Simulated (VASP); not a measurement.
AlP in VASP 6.6.1, relaxation

INCAR

```
ENCUT = 600
IBRION = 2
LCHARG = .FALSE.
ISMEAR = -1
PREC = Accurate
NELM = 71
EDIFF = 1E-7
LREAL = .FALSE.
EDIFFG = -5E-3
SIGMA = 0.02
GGA = 91
ISIF = 3
NSW = 40
LWAVE = .FALSE.
LASPH = .TRUE.
NBANDS = 11
```

KPOINTS

```
KPOINTS created by Atomic Simulation Environment
0
Gamma
8 8 8
0 0 0
```

POSCAR

```
Al P
 1.0000000000000000
     0.0000000000000000    2.5724418594000000    2.5724418594000000
     2.5724418594000000    0.0000000000000000    2.5724418594000000
     2.5724418594000000    2.5724418594000000    0.0000000000000000
 Al  P
   1   1
Cartesian
  0.0000000000000000  0.0000000000000000  0.0000000000000000
  1.2862209297000000  1.2862209297000000  1.2862209297000000
```

The recommended PBE PAW datasets give the neutral cell 8 valence electrons.

Command

```
mpirun -np 1 vasp_std
```

Task: How does this run end, and what does it give?

Result: It converged. Results: relaxed cell vector lengths 3.892, 3.892, 3.892 Å; relaxed cell volume 41.69 Å³.

OSZICAR

```
N       E                     dE             d eps       ncg     rms          rms(c)
DAV:   1     0.163175774157E+02    0.16318E+02   -0.34444E+03   638   0.643E+02
DAV:   2    -0.940371175174E+01   -0.25721E+02   -0.24248E+02   817   0.104E+02
DAV:   3    -0.103466846798E+02   -0.94297E+00   -0.94146E+00   808   0.192E+01
DAV:   4    -0.103546274027E+02   -0.79427E-02   -0.79419E-02   764   0.207E+00
DAV:   5    -0.103547767475E+02   -0.14934E-03   -0.14934E-03   796   0.267E-01    0.513E+00
DAV:   6    -0.996583221825E+01    0.38894E+00   -0.62965E-01   722   0.315E+00    0.339E+00
DAV:   7    -0.989194391182E+01    0.73888E-01   -0.30354E-01   765   0.232E+00    0.170E+00
DAV:   8    -0.989159766230E+01    0.34625E-03   -0.16925E-02   739   0.689E-01    0.168E-01
DAV:   9    -0.989147349210E+01    0.12417E-03   -0.74792E-04   743   0.154E-01    0.575E-02
DAV:  10    -0.989152628047E+01   -0.52788E-04   -0.83016E-05   731   0.500E-02    0.120E-02
...
DAV:   4    -0.104037344315E+02    0.88929E-07   -0.25143E-08   343   0.882E-04
  18 F= -.10403734E+02 E0= -.10403734E+02  d E =-.147050E-04
       N       E                     dE             d eps       ncg     rms          rms(c)
DAV:   1    -0.104037450151E+02   -0.10495E-04   -0.13360E-04   704   0.529E-02    0.130E-02
DAV:   2    -0.104037403078E+02    0.47073E-05   -0.10620E-05   710   0.141E-02    0.714E-03
DAV:   3    -0.104037391372E+02    0.11707E-05   -0.34380E-06   749   0.763E-03    0.224E-03
DAV:   4    -0.104037389287E+02    0.20849E-06   -0.10133E-07   396   0.177E-03    0.172E-03
DAV:   5    -0.104037387211E+02    0.20757E-06   -0.33667E-08   334   0.992E-04    0.619E-04
DAV:   6    -0.104037386991E+02    0.22007E-07   -0.40509E-09   328   0.448E-04
  19 F= -.10403739E+02 E0= -.10403739E+02  d E =-.189726E-04
```

Standard output (part)

```
POSCAR found type information on POSCAR AlP
 POSCAR found :  2 types and       2 ions
 LDA part: xc-table for (Slater(with rela. corr.)+CA(PZ))
 , standard interpolation
 POSCAR, INCAR and KPOINTS ok, starting setup
 WAVECAR not read
 entering main loop
 curvature:   0.00 expect dE= 0.000E+00 dE for cont linesearch  0.000E+00
 search vector abs. value=  0.212E+01
 bond charge predicted
 trial-energy change:   -0.249751  1 .order   -0.478658   -2.119671    1.162354
 bond charge predicted
 curvature:  -0.30 expect dE=-0.648E-04 dE for cont linesearch -0.648E-04
 ZBRENT: interpolating
 opt :   0.5311  next Energy=   -10.403725 (dE=-0.512E+00)
 bond charge predicted
 curvature:  -0.27 expect dE=-0.184E-04 dE for cont linesearch -0.184E-04
 ZBRENT: accuracy reached
 trial: gam=-0.00566 g(F)=  0.330E-45 g(S)=  0.686E-04 ort = 0.121E-01 (trialstep = 0.906E+00)
 search vector abs. value=  0.232E-08
 bond charge predicted
 ZBRENT: can't locate minimum, use default step
 bond charge predicted
 curvature:  -0.02 expect dE=-0.105E-05 dE for cont linesearch -0.101E-05
 trial: gam=-0.02315 g(F)=  0.183E-45 g(S)=  0.654E-04 ort = 0.381E-06 (trialstep = 0.515E-04)
 search vector abs. value=  0.654E-04
 bond charge predicted
 ZBRENT: can't locate minimum, use default step
 bond charge predicted
 curvature:  -0.00 expect dE=-0.974E-08 dE for cont linesearch -0.974E-08
 ZBRENT: increasing intervall
 opt :   0.0005  next Energy=   -10.403720 (dE= 0.629E-09)
 bond charge predicted
...
```

```json
{"ionic step": "1", "ΔE (meV/atom)": "0.0", "volume (Å³)": "34.05", "largest force (eV/Å)": "0.000", "pressure (GPa)": "25.47", "electronic steps": "13"}
{"ionic step": "2", "ΔE (meV/atom)": "-124.9", "volume (Å³)": "49.20", "largest force (eV/Å)": "0.000", "pressure (GPa)": "-9.67", "electronic steps": "11"}
{"ionic step": "3", "ΔE (meV/atom)": "-256.1", "volume (Å³)": "41.80", "largest force (eV/Å)": "0.000", "pressure (GPa)": "-0.21", "electronic steps": "10"}
{"ionic step": "4", "ΔE (meV/atom)": "-256.1", "volume (Å³)": "41.63", "largest force (eV/Å)": "0.000", "pressure (GPa)": "0.12", "electronic steps": "5"}
{"ionic step": "5", "ΔE (meV/atom)": "-256.1", "volume (Å³)": "41.63", "largest force (eV/Å)": "0.000", "pressure (GPa)": "0.12", "electronic steps": "2"}
{"ionic step": "6", "ΔE (meV/atom)": "-256.1", "volume (Å³)": "41.63", "largest force (eV/Å)": "0.000", "pressure (GPa)": "0.12", "electronic steps": "2"}
{"ionic step": "7", "ΔE (meV/atom)": "-256.1", "volume (Å³)": "41.63", "largest force (eV/Å)": "0.000", "pressure (GPa)": "0.11", "electronic steps": "2"}
{"ionic step": "13", "ΔE (meV/atom)": "-256.1", "volume (Å³)": "41.63", "largest force (eV/Å)": "0.000", "pressure (GPa)": "0.11", "electronic steps": "2"}
{"ionic step": "14", "ΔE (meV/atom)": "-256.1", "volume (Å³)": "41.63", "largest force (eV/Å)": "0.000", "pressure (GPa)": "0.11", "electronic steps": "2"}
{"ionic step": "15", "ΔE (meV/atom)": "-256.1", "volume (Å³)": "41.64", "largest force (eV/Å)": "0.000", "pressure (GPa)": "0.11", "electronic steps": "2"}
{"ionic step": "16", "ΔE (meV/atom)": "-256.1", "volume (Å³)": "41.64", "largest force (eV/Å)": "0.000", "pressure (GPa)": "0.10", "electronic steps": "2"}
{"ionic step": "17", "ΔE (meV/atom)": "-256.1", "volume (Å³)": "41.65", "largest force (eV/Å)": "0.000", "pressure (GPa)": "0.09", "electronic steps": "4"}
{"ionic step": "18", "ΔE (meV/atom)": "-256.1", "volume (Å³)": "41.66", "largest force (eV/Å)": "0.000", "pressure (GPa)": "0.06", "electronic steps": "4"}
{"ionic step": "19", "ΔE (meV/atom)": "-256.1", "volume (Å³)": "41.69", "largest force (eV/Å)": "0.000", "pressure (GPa)": "0.00", "electronic steps": "6"}
```

 The volume moved far on the plane waves of the start cell, so a restart from CONTCAR is due.

On sound settings the PBE relaxation ends at 41.73 Å³.

Timing: the VASP run behind this (2 atoms in its input) took 65 s on one MPI rank of Intel Xeon Platinum 8488C. The host was shared, so the time is rough.
